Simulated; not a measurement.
The calculation used an electronic-structure code, DFT PBE, scalar-relativistic, plane waves, PAW, and for the lanthanide a 4f-in-core norm-conserving potential. All cells share a 690 eV cutoff and Γ-centred k meshes spaced at most about 0.3 Å⁻¹ (about 0.25 or finer for metals, 2π included). No spin polarisation.

These are static total energies at zero pressure.

Compare these two cells of HoSbTe3, each relaxed at this level.

A.

```yaml
crystal:
  lattice:
    - [5.76705, 0.00000, 0.00000]
    - [0.00000, 5.76705, 0.00000]
    - [0.00000, 0.00000, 5.76705]
  atoms:
    - { symbol: Ho, position: [0.50000, 0.50000, 0.50000] }
    - { symbol: Sb, position: [0.00000, 0.00000, 0.00000] }
    - { symbol: Te, position: [0.00000, 0.50000, 0.50000] }
    - { symbol: Te, position: [0.50000, 0.00000, 0.50000] }
    - { symbol: Te, position: [0.50000, 0.50000, 0.00000] }
```

B.

```yaml
crystal:
  lattice:
    - [4.15018, 0.00000, 0.00000]
    - [0.00000, 4.15018, 0.00000]
    - [0.00000, 0.00000, 9.80862]
  atoms:
    - { symbol: Ho, position: [0.00000, 0.00000, 0.50000] }
    - { symbol: Sb, position: [0.00000, 0.00000, 0.00000] }
    - { symbol: Te, position: [0.50000, 0.50000, 0.16250] }
    - { symbol: Te, position: [0.50000, 0.50000, 0.83750] }
    - { symbol: Te, position: [0.50000, 0.50000, 0.50000] }
```

Question: Which form is favoured at zero pressure, and by what margin per atom?

Answer: B is lower, by 105 meV/atom. A has the cubic perovskite type, space group Pm-3m (No. 221), 38.4 Å³/atom and no gap on its mesh; B has space group P4/mmm (No. 123), 33.8 Å³/atom and no gap. Counting Sb or Te atoms around Ho (for each partner element, those within 1.25 times its shortest distance or 1.15 times the sum of covalent radii, where it is the nearest in units of that sum or under 1.3), A has Ho 6 and B has Ho 4. The denser one is the lower, and pressure would at first widen the difference. In A, around Ho lie 6 Te at 2.88 Å; Sb is surrounded by 12 Te at 4.08 Å (long against the sum of covalent radii); Te is surrounded by 2 Ho at 2.88 Å, 4 Sb at 4.08 Å and 8 Te at 4.08 Å. In B, around Ho lie 4 Te at 2.93 Å; Sb has 8 Te at 3.34 Å; around Te on a site of symmetry 4mm lie 2 Te at 3.19–3.31 Å and 4 Sb at 3.34 Å; 1 more site not described. Both come from invented guesses.

These runs have no spin–orbit coupling, which can matter for Sb and Te. Cells relaxed within their symmetry can be saddle points.

The lanthanide is trivalent by construction, without f bands, f moments or other valences.
